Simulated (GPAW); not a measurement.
Wanted: an ASE script for a GPAW 26.7.0 run.

- Task: single point
- Functional: PBE
- Potentials or basis: GPAW PAW data sets (gpaw-data 1.2.1)
- Cutoff: 800 eV
- Basis: pw
- k mesh: 10 × 10 × 10
- Occupations: fermi-dirac, width 0.05 eV
- Spin: no spin polarisation
- Maxiter: 150

Crystal: CuO.

```
CELL_PARAMETERS angstrom
2.55255 0.00000 0.00000
0.00000 2.55255 0.00000
0.00000 0.00000 2.55255
ATOMIC_POSITIONS crystal
Cu 0.01289 0.00275 0.99633
O 0.48376 0.50227 0.50036
```

The cell comes from a database or a generator and needn't be the stable form of this composition.

The cell isn't the ideal one: atoms moved at random, drawn with an rms of 0.05 Å.

The input as run:

run.py

```python
from ase import Atoms
from ase.dft.bandgap import bandgap
from ase.io import write
from ase.units import GPa
from gpaw import GPAW, PW

atoms = Atoms(['Cu', 'O'],
              cell=[[2.55255061, 0.0, 0.0],
                    [0.0, 2.55255061, 0.0],
                    [0.0, 0.0, 2.55255061]],
              scaled_positions=[[0.012894, 0.002747, -0.003667],
                                [0.483761, 0.502269, 0.500364]],
              pbc=True)

calc = GPAW(mode=PW(800),
            xc='PBE',
            kpts={'size': (10, 10, 10), 'gamma': True},
            occupations={'name': 'fermi-dirac', 'width': 0.05},
            nbands=19,
            convergence={'density': 1e-05, 'energy': 1e-05},
            maxiter=150,
            txt='gpaw.txt')
atoms.calc = calc
energy = atoms.get_potential_energy()
forces = atoms.get_forces()
stress = atoms.get_stress()
calc.write('gs.gpw')
write('result.traj', atoms)
print(f'Energy: {energy:.6f} eV')
print('Forces (eV/A):')
print(forces.round(4))
print('Stress (GPa):', (stress / GPa).round(3))
print('Fermi level:', round(calc.get_fermi_level(), 4), 'eV')
print(f'Gap: {bandgap(calc)[0]:.4f} eV, direct: {bandgap(calc, direct=True)[0]:.4f} eV')
```

Potentials or basis: GPAW PAW data sets (gpaw-data 1.2.1), pw.

Run with:

```sh
$ OMP_NUM_THREADS=1 python run.py
```

Results of the run:

The pressure is 22.9 GPa and the largest force is 0.210 eV/Å. The band gap on the k mesh is none (metal or under the smearing width).

Caveat: with this Cu data set, volumes or pressures lay over 1.5 % or 2 GPa off other programs in two to four cells of ten; an odd number of electrons without spin polarisation forces a metal; a magnetic or distorted state may lie lower; the run has no spin polarisation; semilocal functionals often make such compounds metallic where correlation or magnetic order opens a gap, which also shifts bond lengths.

It took 3.1 min on 1 thread of Arm Neoverse V1, on a shared host, peak memory 0.36 GiB.
